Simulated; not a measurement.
**Structure optimisation: platinum, dhcp**

These are results of DFT, LDA (PW92), plane waves (420 eV) with PAW, scalar-relativistic, not measurements. The PAW files were generated under PBE, with cores re-solved for the functional.

k-point mesh 13×13×4, Fermi-Dirac smearing 0.1 eV, no spin polarisation. Cell and atoms relax.

Starting structure:

```yaml
crystal:
  lattice:
    - [2.7740467412, 0.0, 0.0]
    - [-1.3870233706, 2.4023949491, 0.0]
    - [0.0, 0.0, 9.0600366567]
  atoms:
    - { symbol: Pt, position: [0.0, 0.0, 0.0] }
    - { symbol: Pt, position: [0.0, 0.0, 0.5] }
    - { symbol: Pt, position: [0.3333333333, 0.6666666667, 0.25] }
    - { symbol: Pt, position: [0.6666666667, 0.3333333333, 0.75] }
hamiltonian:
  xc: lda
  pseudopotentials:
    kind: paw
    paw:
      Pt: "pseudopotentials/Pt.paw"
basis:
  ecutwfc: 420
  fft_grid_basis: typed
kpoints:
  mp_grid: { grid: [13, 13, 4], shift: [0, 0, 0] }
magnetization:
  spin_polarized: false
scf:
  occupations: { method: fermi_dirac, width: 0.1 }
relax:
  max_steps: 60
  f_tol: 0.01
  cell: {}
```

Problem. The pressure at the start is -5.4 GPa. By how much does the volume change?

Solution. From 15.09 to 14.82 Å³ per atom, -1.8 %. The final cell has a = 2.738 Å, c = 9.132 Å (c/a = 3.336).

Problem. How much energy does the relaxation gain?

Solution. 7.1 meV per atom.

Path of the relaxation (the plane waves are chosen anew near the end, which can shift the energy a little):

```json
{"step": "0", "E − E(final) (meV/atom)": "7.09", "V (Å³/atom)": "15.095", "P (GPa)": "-5.39", "max force (eV/Å)": "0.000"}
{"step": "1", "E − E(final) (meV/atom)": "0.49", "V (Å³/atom)": "14.825", "P (GPa)": "-0.24", "max force (eV/Å)": "0.000"}
{"step": "2", "E − E(final) (meV/atom)": "0.06", "V (Å³/atom)": "14.793", "P (GPa)": "0.44", "max force (eV/Å)": "0.000"}
{"step": "3", "E − E(final) (meV/atom)": "-0.09", "V (Å³/atom)": "14.816", "P (GPa)": "-0.02", "max force (eV/Å)": "0.000"}
{"step": "4", "E − E(final) (meV/atom)": "0.00", "V (Å³/atom)": "14.816", "P (GPa)": "-0.01", "max force (eV/Å)": "0.000"}
```

Cost: the run behind this (4 atoms in its input) took 23 s on 2 threads (processor not recorded). The program was a development build.
